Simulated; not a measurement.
Method: DFT PBE, scalar-relativistic, plane waves, PAW. All cells share a 420 eV cutoff and Γ-centred k meshes spaced at most about 0.3 Å⁻¹ (about 0.25 or finer for metals, 2π included). No spin polarisation.

Each guess is relaxed in cell and atoms at zero pressure, on a coarse mesh first where it starts far from rest and then on a converged one. The steps can't lower the symmetry of the start, but it can rise. Energies are static (0 K, no zero-point motion).

Two unrelaxed guesses for Sn2H:

Guess 1.

```cif
data_structure
_symmetry_space_group_name_H-M 'P4/mmm'
_symmetry_Int_Tables_number 123
_cell_length_a 4.4655
_cell_length_b 4.4655
_cell_length_c 2.9417
_cell_angle_alpha 90.000
_cell_angle_beta 90.000
_cell_angle_gamma 90.000
_cell_volume 58.66
loop_
_atom_site_label
_atom_site_type_symbol
_atom_site_symmetry_multiplicity
_atom_site_Wyckoff_symbol
_atom_site_fract_x
_atom_site_fract_y
_atom_site_fract_z
_atom_site_occupancy
Sn1 Sn 2 e 0.00000 0.50000 0.50000 1
H1 H 1 a 0.00000 0.00000 0.00000 1
```

Guess 2.

```cif
data_structure
_symmetry_space_group_name_H-M 'P-3m1'
_symmetry_Int_Tables_number 164
_cell_length_a 3.4525
_cell_length_b 3.4525
_cell_length_c 5.6494
_cell_angle_alpha 90.000
_cell_angle_beta 90.000
_cell_angle_gamma 120.000
_cell_volume 58.32
loop_
_atom_site_label
_atom_site_type_symbol
_atom_site_symmetry_multiplicity
_atom_site_Wyckoff_symbol
_atom_site_fract_x
_atom_site_fract_y
_atom_site_fract_z
_atom_site_occupancy
Sn1 Sn 2 d 0.66667 0.33333 0.75285 1
H1 H 1 a 0.00000 0.00000 0.00000 1
```

Problem. Which guess leads to the lower structure, and by how much?

Solution. Guess 2 ends lower, by 79 meV/atom. Guess 1: P4/mmm at 19.6 Å³/atom → P4/mmm at 20.3 Å³/atom; Guess 2: P-3m1 at 19.4 Å³/atom → P-3m1 (anti-cadmium iodide type) at 19.6 Å³/atom. Counting H atoms around Sn (those within 1.25 times the shortest such distance or 1.15 times the sum of covalent radii; the shortest distance is added where it is long for a bond), the end of guess 1 has Sn 4 from 2.7 Å and the end of guess 2 has Sn 3 from 2.5 Å. End of guess 1. Conventional cell: a = 4.414 Å, c = 3.123 Å. Sn is surrounded by 4 H at 2.70 Å and 6 Sn at 3.12 Å; around H lie 8 Sn at 2.70 Å and 2 H at 3.12 Å. End of guess 2. Conventional cell: a = 3.459 Å, c = 5.679 Å. Sn is surrounded by 3 H at 2.46 Å; H has 6 Sn at 2.46 Å.

Ends held by symmetry can be saddle points. Neither end is the lowest form computed: that has space group P1 (No. 1) and lies 159 meV/atom below the better end. Even the lowest of the cells shown lies +0.39 eV/atom against the elements. With hydrogen, zero-point motion can shift such differences by 10 meV/atom or more. Some structure types and database cells were kept out of the candidates from the start, so a known form may be missing.
